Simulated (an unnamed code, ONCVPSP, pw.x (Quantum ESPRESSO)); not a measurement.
# What a changed setting does to a pw.x run (sc Au)

Potential: optimised norm-conserving Vanderbilt (ONCV), ONCVPSP 4.0.1.1 (patched build), LDA (Perdew-Wang 92); core [Kr] 4d10 4f14, reference 5s2 5p6 5d10 6s1; waves: 5s+6s: rc 1.84 bohr, ncon 4, nbas 7, qcut 8.9 1/bohr, 2 projectors; 5p: rc 2.02 bohr, ncon 4, nbas 7, qcut 7.9 1/bohr, 2 projectors, debl 2.8 Ha; 5d: rc 2.52 bohr, ncon 3, nbas 7, qcut 9 1/bohr, 3 projectors, debl 2.3 Ha; local part: polynomial inside 1.78 bohr (lpopt 5, dvloc0 0 Ha); core correction: none.

The reference run (k-mesh 12³, cutoffs 65/260 Ry, Fermi–Dirac 0.01 Ry, mixing_beta 0.4, conv_thr 1e-9, no spin) gives -0.35 GPa at 18.981 Å³/atom, where all-electron LAPW gives -0.06 GPa. This run, with its own iteration cap, changes k-mesh shift to 1.

```
&control
  calculation='scf', prefix='x', pseudo_dir='./', outdir='./tmp', tstress=.true., disk_io='none'
/
&system
  ibrav=0, nat=1, ntyp=1, ecutwfc=65, ecutrho=260, nbnd=18,
  occupations='smearing', smearing='fd', degauss=0.01
/
&electrons
  conv_thr=1e-09, mixing_beta=0.4, electron_maxstep=50
/
ATOMIC_SPECIES
Au 1.0 Au.UPF
CELL_PARAMETERS angstrom
  2.66751188 0.00000000 0.00000000
  0.00000000 2.66751188 0.00000000
  0.00000000 0.00000000 2.66751188
ATOMIC_POSITIONS crystal
Au 0.0000 0.0000 0.0000
K_POINTS automatic
12 12 12 1 1 1
```

```bash
pw.x < Au.scf.in > Au.scf.out
```

How does the run end?

It converges in 7 iterations; the free energy moves by -2.8 meV/atom and the pressure by -0.01 GPa.

```
Message from routine setup:
     using ibrav=0 with symmetry is DISCOURAGED, use correct ibrav instead
     lattice parameter (alat)  =       5.0409  a.u.
     unit-cell volume          =     128.0901 (a.u.)^3
     number of electrons       =        19.00
     number of Kohn-Sham states=           18
     kinetic-energy cutoff     =      65.0000  Ry
     charge density cutoff     =     260.0000  Ry
     scf convergence threshold =      1.0E-09
     Exchange-correlation= SLA  PW   NOGX NOGC
     number of k points=    56  Fermi-Dirac smearing, width (Ry)=  0.0100
     iteration #  1     ecut=    65.00 Ry     beta= 0.40
     total energy              =    -274.14555928 Ry
     estimated scf accuracy    <       0.08388710 Ry
     iteration #  2     ecut=    65.00 Ry     beta= 0.40
     total energy              =    -274.16220563 Ry
     estimated scf accuracy    <       0.00155482 Ry
     iteration #  3     ecut=    65.00 Ry     beta= 0.40
     total energy              =    -274.16211777 Ry
     estimated scf accuracy    <       0.00048236 Ry
     iteration #  4     ecut=    65.00 Ry     beta= 0.40
     total energy              =    -274.16215989 Ry
     estimated scf accuracy    <       0.00001361 Ry
     iteration #  5     ecut=    65.00 Ry     beta= 0.40
     total energy              =    -274.16216284 Ry
     estimated scf accuracy    <       0.00000282 Ry
     iteration #  6     ecut=    65.00 Ry     beta= 0.40
     total energy              =    -274.16216302 Ry
     estimated scf accuracy    <       0.00000001 Ry
     iteration #  7     ecut=    65.00 Ry     beta= 0.40
     the Fermi energy is    17.1398 ev
!    total energy              =    -274.16216303 Ry
     estimated scf accuracy    <          3.0E-10 Ry
     smearing contrib. (-TS)   =      -0.00178048 Ry
     The total energy is F=E-TS. E is the sum of the following terms:
     one-electron contribution =    -105.33060425 Ry
     hartree contribution      =      59.43240705 Ry
     xc contribution           =     -25.07007315 Ry
     ewald contribution        =    -203.19211219 Ry
     convergence has been achieved in   7 iterations
          total   stress  (Ry/bohr**3)                   (kbar)     P=       -3.54
     Message from routine punch:
     Nothing written, as per user request (disk_io='none')
```

The run took about 15 s on one core of a shared host (Neoverse-N1, 64 threads, 124 GiB, load 57).

The version of Quantum ESPRESSO was 7.5.
